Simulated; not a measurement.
Method: RPBE, no spin polarisation; PAW, plane waves to 420 eV, 3×3×3 (shifted by 0, 0, 0.5 steps) mesh, cold occupations (width 0.0695 eV), atoms fixed.

Computed maps in the lattice plane spanned by b (left to right, 6.96 Å, 21 points from zero) and c (bottom to top, 6.90 Å, 21 points from zero), 61° apart, at height 0.378 along a. The fields are smooth PAW ones with compensation charges, not the true ones near nuclei.

Valence density. Digits on a logarithmic scale: 0 up to 0.03 e/Å³, each further digit a factor of 1.6, 9 from 1.3 e/Å³ up:
```
422468888643224688886
643468888864334688788
754457864886434688568
865456886887544578878
865455788887544557888
665445567876554455677
544445556666554544455
333345555555555554433
112345665555555666532
211246777655556777753
321246888865556788875
532346887886556787787
653346884587655787088
765445788688655678788
765555678888754567888
665676567777654456777
555577555566544444555
334456544344444444333
223455543222234454432
112456654311124566542
212457776431124678764
```

Q: The cell is CuIr₂S₄. Which atoms lie within 0.2 Å of this plane, and where (fractions of b and c)?

A: S at (0.40, 0.37), S at (0.87, 0.86), S at (0.36, 0.85), S at (0.85, 0.38). The whole cell:
```
Cu Ir S
1.0
    -0.14425    4.88984    5.01162
     4.89211   -0.08588    4.95325
     4.91013    4.84948   -0.10390
Cu Ir S
2 4 8
Direct
  0.98796 0.99677 0.99196
  0.22725 0.25740 0.25389
  0.61979 0.61539 0.63266
  0.14549 0.62650 0.61827
  0.63009 0.61776 0.13991
  0.61764 0.13797 0.62592
  0.37785 0.40453 0.37169
  0.40028 0.86577 0.85580
  0.38776 0.36126 0.84806
  0.87406 0.40606 0.85708
  0.83736 0.38391 0.37072
  0.86515 0.88542 0.85791
  0.37776 0.85078 0.38326
  0.86450 0.87489 0.41748
```

Origin: a strained cell with displaced atoms, so it need not be a known compound. Caveats: many states at the Fermi level without spin polarisation, so a magnetic state may lie lower; the k mesh is coarse if the cell is a metal; atoms or cell far from equilibrium.

The run behind this (14 atoms in its input) needed 2.8 min on 2 threads (processor not recorded). The program was a development build.
